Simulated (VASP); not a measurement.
A run of VASP 6.6.1:

INCAR

```
SYSTEM = Mg3Sb2
ALGO = Fast ; EDIFF = 1E-6
ENCUT = 520 ; GGA = CA
ISIF = 2 ; ISMEAR = 1
LASPH = .TRUE. ; LCHARG = .FALSE.
LREAL = .FALSE. ; LWAVE = .FALSE.
NBANDS = 27 ; NELM = 80
PREC = Accurate ; SIGMA = 0.0135
```

File KPOINTS:

```
Automatic mesh
0
Gamma
  3 4 3
  0.5 0.5 0.5
```

POSCAR

```
Mg3Sb2
1.0
    6.5832477200      3.7745048200     -0.0234601800
   -2.2304669900      3.8369475300      0.0010331700
   -0.0193622400     -0.0092925700      6.9620247500
Mg Sb
6 4
Direct
    0.1626630000      0.4645540000      0.6276940000
    0.6648860000      0.0035870000      0.6314430000
    0.3321730000      0.9872320000      0.3519920000
    0.8365710000      0.5203170000      0.3670790000
    0.0014900000      0.0008520000      0.9943270000
    0.4963610000      0.4884660000      0.9872190000
    0.1834690000      0.4864330000      0.2369560000
    0.6564440000      0.9752590000      0.2360850000
    0.3433230000      0.9963650000      0.7646220000
    0.8405010000      0.4896960000      0.7698350000
```

Potentials or basis: VASP PAW LDA potentials, release 64 (Mg, Sb).

The run is started by

```sh
$ cat potpaw_LDA.64/Mg/POTCAR potpaw_LDA.64/Sb/POTCAR > POTCAR
$ mpirun -np 1 vasp_std > vasp.out
```

Hardware: 1 thread of Intel(R) Xeon(R) 6975P-C (Granite Rapids), with other jobs on the host.

Q: How long does it take, and how much memory?

A: Run time: 71 s on 1 thread of Intel(R) Xeon(R) 6975P-C (Granite Rapids) (shared host), peak memory 0.29 GiB. Counts: scf iterations 17, k points 18.
